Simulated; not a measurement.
## antiAuCu3-structured Zr₃Si

Computed with an electronic-structure code (plane waves, PAW, 420 eV cutoff): PBE, scalar-relativistic, no spin polarisation, 8×8×8 k-mesh, Gaussian smearing of 0.05 eV. The datasets are the program's generated set soft_2.

```
Zr Si
1.0
     4.30827    0.00000    0.00000
     0.00000    4.30827    0.00000
     0.00000    0.00000    4.30827
Zr Si
3 1
Direct
  0.00000 0.50000 0.50000
  0.50000 0.50000 0.00000
  0.50000 0.00000 0.50000
  0.00000 0.00000 0.00000
```

The start was a prototype's sites filled with these elements, not a measured cell.

Cell and atoms are those of this level's equilibrium.

The cell has space group Pm-3m (read at 0.01 Å). In it the stress is 0.00, 0.00, 0.00, 0.00, 0.00, 0.00 GPa and the largest force component 0.000 eV/Å. Each change below starts from this cell, without further relaxation. Stress is in GPa, positive in compression, in the order xx, yy, zz, yz, xz, xy; energies are counted from the cell above and are free energies with the smearing's entropy, which match forces and stress in a metal.

Task: What happens when atom 4 (Si) is moved by 0.20 Å along y?

Result: The energy changes by 94.7 meV per cell, and the force on it along the shift is -0.941 eV/Å (−F/u = 4.70 eV/Å²). Stress: 0.57, 0.77, 0.57, 0.00, 0.00, 0.00.
```tsv
atom	Fx (eV/Å)	Fy	Fz
Zr1	0.000	0.284	0.000
Zr2	0.000	0.284	0.000
Zr3	0.000	0.373	0.000
Si4	0.000	-0.941	0.000
```
In a harmonic crystal the energy would rise by −½F·u = ½ × 4.70 × 0.20² eV = 94.1 meV, which matches.

Task: What happens when atom 4 (Si) is moved by 0.05 Å along y?

Result: The energy changes by 5.9 meV per cell, and the force on it along the shift is -0.235 eV/Å (−F/u = 4.70 eV/Å²). Stress: 0.03, 0.06, 0.03, 0.00, 0.00, 0.00.
```
atom  Fx (eV/Å)      Fy     Fz
 Zr1      0.000   0.072  0.000
 Zr2      0.000   0.072  0.000
 Zr3      0.000   0.092  0.000
 Si4      0.000  -0.235  0.000
```
In a harmonic crystal the energy would rise by −½F·u = ½ × 4.70 × 0.05² eV = 5.9 meV, which matches.

Task: A single strain component, atoms carried along, gave the stress 0.01, 0.00, 0.01, 0.00, 0.79, 0.00. Which component, and about how large?

Result: An engineering strain of -1 % in xz; the energy changes by 2.0 meV per cell.

Task: What stress follows from an engineering strain of 3 % in yz, atoms carried along?

Result: 0.01, 0.15, 0.15, -2.34, 0.00, 0.00 GPa; the energy changes by 17.6 meV per cell.
The change of the stress over the strain gives a clamped-atom stiffness of about 78 GPa for this component.
In a harmonic crystal the energy would rise by V(½Cε² − σ₀ε), with σ₀ the stress of the unstrained cell, = 17.5 meV, which matches.

Task: All atoms and the cell are disturbed at random:
```
CELL_PARAMETERS angstrom
4.30443 0.02016 -0.02129
0.02016 4.40310 -0.00223
-0.02129 -0.00223 4.33742
ATOMIC_POSITIONS crystal
Zr 0.98877 0.50232 0.50868
Zr 0.51283 0.50037 0.99421
Zr 0.49413 0.00367 0.49325
Si 0.00427 0.99364 0.00386
```
Give the energy change, the stress and the forces.

Result: 79.2 meV per cell; stress -2.27, -3.27, -2.50, 0.11, 0.71, -0.55 GPa.
| atom | Fx (eV/Å) | Fy | Fz |
| --- | --- | --- | --- |
| Zr1 | 0.604 | -0.037 | -0.381 |
| Zr2 | -0.591 | 0.039 | 0.301 |
| Zr3 | 0.143 | -0.144 | 0.211 |
| Si4 | -0.156 | 0.142 | -0.131 |

Task: All atoms and the cell are disturbed at random:
```xyz
4
Lattice="4.3449 0.0344 0.0381 0.0344 4.3213 -0.0032 0.0381 -0.0032 4.2857" Properties=species:S:1:pos:R:3 pbc="T T T"
Zr   -0.1159    2.1910    2.1323
Zr    2.2653    1.9559   -0.0325
Zr    2.3171   -0.0727    2.4695
Si   -0.0491    0.2783   -0.2487
```
Give the energy change, the stress and the forces.

Result: 1414.0 meV per cell; stress 10.32, 7.28, 5.58, -0.44, 0.56, -2.74 GPa.
```tsv
atom	Fx (eV/Å)	Fy	Fz
Zr1	2.178	-0.171	-0.576
Zr2	-1.748	1.651	1.736
Zr3	-1.730	0.163	-2.793
Si4	1.301	-1.643	1.633
```

Cost: 7 timed runs behind this (PBE single point; inputs of 4 atoms) took 3 to 14 s of wall time each (median 4.7 s), on 2 threads of Intel Xeon Platinum 8488C (Sapphire Rapids). Launch command: `dft run input.yaml --threads 2 --pin off --max-ram 2662MiB --backend cpu --events-out ev --progress --plain --runs-dir out`. The hosts were shared with other jobs. The program was a development build.
